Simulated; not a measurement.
# Computed properties of B2AsN (ordering on zincblende)

All numbers come from a plane-wave code. The cell comes from a prototype generator: it can be a known phase or a hypothetical one. No magnetic order is allowed.

Structure: B2AsN, ordered on the zincblende lattice (R3m) with 4 atoms a cell, at its r2SCAN minimum. It is trigonal, R3m (No. 160); a = 3.020 Å, c = 14.854 Å in the conventional setting, 9.78 Å³ an atom. Around N lie 4 B at 1.57–1.81 Å; around As lie 4 B at 1.94–2.05 Å; around B lie 3 N at 1.81 Å and 1 As at 2.05 Å; around B lie 1 N at 1.57 Å and 3 As at 1.94 Å.

Gaps on the r2SCAN cell, each the least over its mesh and the special points:
```csv
level,k mesh,gap (eV),kind,edges,least direct gap (eV),rough cost
PBE,10×10×10,none (overlap 0.15),–,–,–,9 core-seconds
PBE+SOC,10×10×10,none (overlap 0.15),–,–,–,40 core-seconds
r2SCAN,10×10×10,0.01,indirect,Γ → F,0.07,18 core-seconds
HSE06,6×6×6,0.55,indirect,Γ → F,0.80,2.3 core-minutes
```
All runs use a smearing of 0.02 eV.
Wave cutoffs: 420 eV, 500 eV (r2SCAN). Gaps under 0.1 eV (r2SCAN) can't be told from a closed one: the bands may be in normal order or already inverted, which a gap's size doesn't show.
Costs come from shared machines and give only the order; PBE's includes the band path.

The HSE06 gap is indirect, 0.55 eV (Γ to F), below the direct gap of 0.80 eV at Γ. PBE+SOC gives no gap: the lowest nominally empty band dips 0.15 eV below the top of the last filled one (its bottom at F, the top at Γ–T (0.20 of the way from Γ)), so the cell is a metal or semimetal at this level.

The levels disagree on the kind of gap: indirect with r2SCAN, HSE06; no gap with PBE, PBE+SOC.

Only the levels marked +SOC include spin-orbit coupling.
